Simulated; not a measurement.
7 guesses for Tl2F and where they end

Computed with DFT PBE, scalar-relativistic, plane waves, PAW. Settings: cutoff 420 eV, Γ-centred meshes spaced at most about 0.3 Å⁻¹, and about 0.25 Å⁻¹ or finer for metals (2π included), Gaussian smearing. No spin polarisation in the final relaxations.

Each guess was relaxed in cell and atoms at zero pressure, within the symmetry of its start. All energies are static (0 K, no zero-point motion). Coordination counts F atoms around Tl (those within 1.25 times the shortest such distance or 1.15 times the sum of covalent radii, 1.27 where that leaves under three; the shortest distance is added where it exceeds 1.18 times the sum of covalent radii).

```csv
guess,made from,start group,V start (Å³/atom),end group,V end (Å³/atom),coordination at the end,gap on mesh (eV),E over the lowest end (meV/atom)
1,EuHg2 type,P6/mmm,23.8,P6/mmm,25.8,Tl 6 from 3.4 Å,0,338
2,random cell,P6/mmm,25.1,P6/mmm,29.7,Tl 1,0,52
3,LaPt2 type,Fd-3m,23.6,?,?,?,?,?
4,random cell,P4/mmm,30.0,P4/mmm,25.9,Tl 4 from 2.9 Å,0,0
5,random cell,P6/mmm,26.5,P6/mmm,27.2,Tl 3 from 3.0 Å,0,242
6,MgPb2 type,P6_3/mmc,27.2,P6_3/mmc (anti-2H molybdenite),25.0,Tl 3 from 2.8 Å,0,3
7,random cell,Pn-3m,28.5,Pn-3m (cuprite),34.4,Tl 2 from 2.6 Å,0,98
```

Guess 3 as it starts:

```cif
data_structure
_symmetry_space_group_name_H-M 'Fd-3m:1'
_symmetry_Int_Tables_number 227
_cell_length_a 8.2735
_cell_length_b 8.2735
_cell_length_c 8.2735
_cell_angle_alpha 90.000
_cell_angle_beta 90.000
_cell_angle_gamma 90.000
_cell_volume 566.33
loop_
_atom_site_label
_atom_site_type_symbol
_atom_site_symmetry_multiplicity
_atom_site_Wyckoff_symbol
_atom_site_fract_x
_atom_site_fract_y
_atom_site_fract_z
_atom_site_occupancy
Tl1 Tl 16 c 0.12500 0.12500 0.12500 1
F1 F 8 b 0.00000 0.00000 0.50000 1
```

Q: Fill in the missing row: what does this guess relax into, and where does it rank?

A: It ends in space group Fd-3m (No. 227), with a = 8.960 Å, 30.0 Å³/atom and no gap. It lies 0.47 eV/atom over the lowest end, above guess 1 and so the highest of the set. Counting F atoms around Tl, this end has Tl 6 from 3.7 Å and the lowest (guess 4) has Tl 4 from 2.9 Å.

```
Tl F
1.0
     0.00000    4.47985    4.47985
     4.47985    0.00000    4.47985
     4.47985    4.47985    0.00000
Tl F
4 2
Direct
  0.62500 0.62500 0.62500
  0.12500 0.62500 0.62500
  0.62500 0.62500 0.12500
  0.62500 0.12500 0.62500
  0.00000 0.00000 0.00000
  0.25000 0.25000 0.25000
```

Energies over the elements count from the elements' standard structures at the same level (F₂ as a molecule), with no fitted energy shifts.

Q: Is the lowest end bound against the elements?

A: Yes: its formation energy is −0.98 eV/atom. Whether it is stable depends on the other phases of the system, which aren't compared here.

The k mesh leaves some 4 meV/atom of noise in the energy of each metallic cell. Weakly bound directions are ill-defined at this level, which has no dispersion term (P6_3/mmc), and this can change margins and order among such cells. Spin–orbit coupling, which can matter for Tl, is left out. In P4/mmm, P6/mmm at 29.7 Å³/atom, P6/mmm at 27.2 Å³/atom, P6/mmm at 25.8 Å³/atom an odd number of electrons in the primitive cell allows no gap without spin; a larger cell or a magnetic state could open one. Cells relaxed within their symmetry can be saddle points. A lower structure may well exist outside this small set. Some structure types and database cells were kept out of the candidates from the start, so a known form may be missing.

Cost: 7 of the runs behind this (PBE cell relaxation; inputs of 3 to 6 atoms) took 56 s to 2.8 min of wall time each (median 2.3 min), on one thread of Arm Neoverse N1. Launch command: `dft run input.yaml --threads 1 --pin off --max-ram 2560MiB --backend cpu --events-out ev --progress --plain --runs-dir out`. The hosts were shared, and the program was a development build.
